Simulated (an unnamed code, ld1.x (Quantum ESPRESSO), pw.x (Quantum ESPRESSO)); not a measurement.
**What a changed setting does to a pw.x run (fcc K)**

Potential: norm-conserving Troullier–Martins (Kleinman–Bylander form), ld1.x (Quantum ESPRESSO) 7.5, LDA (PW92); core [Ar], reference 4s1 4p0; waves: 4s (bound): rc 3.50 bohr; 4p (bound, empty): rc 4.05 bohr; 3d channel at -0.15 Ry: rc 4.20 bohr; local part: all-electron potential smoothed inside 3.50 bohr (lloc = -1); core correction: Bessel-smoothed model core inside 2.80 bohr.

The reference run (k-mesh 9³, cutoffs 50/200 Ry, Fermi–Dirac 0.01 Ry, mixing_beta 0.4, conv_thr 1e-9, no spin) gives -0.07 GPa at 64.692 Å³/atom, where all-electron LAPW gives -0.01 GPa. This run, with its own iteration cap, changes tot_charge to -2, a wrong or extreme entry chosen on purpose.

```
&control
  calculation='scf', prefix='x', pseudo_dir='./', outdir='./tmp', tstress=.true., disk_io='none'
/
&system
  ibrav=0, nat=1, ntyp=1, ecutwfc=50, ecutrho=200, nbnd=7,
  occupations='smearing', smearing='fd', degauss=0.01, tot_charge=-2
/
&electrons
  conv_thr=1e-09, mixing_beta=0.4, electron_maxstep=70
/
ATOMIC_SPECIES
K 1.0 K.UPF
CELL_PARAMETERS angstrom
  0.00000000 3.18620363 3.18620363
  3.18620363 0.00000000 3.18620363
  3.18620363 3.18620363 0.00000000
ATOMIC_POSITIONS crystal
K 0.0000 0.0000 0.0000
K_POINTS automatic
9 9 9 0 0 0
```

```bash
pw.x < K.scf.in > K.scf.out
```

How does the run end?

It converges in 7 iterations; the free energy moves by -61.4 meV/atom and the pressure by +11.63 GPa. The cell is charged against a uniform background, so energy and pressure depend on the zero of the potential and are not those of the crystal.

```
Message from routine setup:
     using ibrav=0 with symmetry is DISCOURAGED, use correct ibrav instead
     lattice parameter (alat)  =       8.5151  a.u.
     unit-cell volume          =     436.5633 (a.u.)^3
     number of electrons       =         3.00
     number of Kohn-Sham states=            7
     kinetic-energy cutoff     =      50.0000  Ry
     charge density cutoff     =     200.0000  Ry
     scf convergence threshold =      1.0E-09
     Exchange-correlation= PW
     number of k points=    35  Fermi-Dirac smearing, width (Ry)=  0.0100
     iteration #  1     ecut=    50.00 Ry     beta= 0.40
     total energy              =      -3.43634655 Ry
     estimated scf accuracy    <       0.00427461 Ry
     iteration #  2     ecut=    50.00 Ry     beta= 0.40
     total energy              =      -3.43599844 Ry
     estimated scf accuracy    <       0.00124020 Ry
     iteration #  3     ecut=    50.00 Ry     beta= 0.40
     total energy              =      -3.43610508 Ry
     estimated scf accuracy    <       0.00000985 Ry
     iteration #  4     ecut=    50.00 Ry     beta= 0.40
     c_bands:  1 eigenvalues not converged
     total energy              =      -3.43611195 Ry
     estimated scf accuracy    <       0.00000111 Ry
     iteration #  5     ecut=    50.00 Ry     beta= 0.40
     total energy              =      -3.43611197 Ry
     estimated scf accuracy    <       0.00000021 Ry
     iteration #  6     ecut=    50.00 Ry     beta= 0.40
     total energy              =      -3.43611198 Ry
     estimated scf accuracy    <       0.00000002 Ry
     iteration #  7     ecut=    50.00 Ry     beta= 0.40
     the Fermi energy is     0.1743 ev
!    total energy              =      -3.43611198 Ry
     estimated scf accuracy    <          2.9E-10 Ry
     smearing contrib. (-TS)   =      -0.00738812 Ry
     The total energy is F=E-TS. E is the sum of the following terms:
     one-electron contribution =       1.22136880 Ry
     hartree contribution      =       0.01281512 Ry
     xc contribution           =      -4.28217183 Ry
     ewald contribution        =      -0.38073595 Ry
     convergence has been achieved in   7 iterations
          total   stress  (Ry/bohr**3)                   (kbar)     P=      115.61
     Message from routine punch:
     Nothing written, as per user request (disk_io='none')
```

The run took about 9.3 s on one core of a shared host (Neoverse-V1, 32 threads, 247 GiB, load 18).
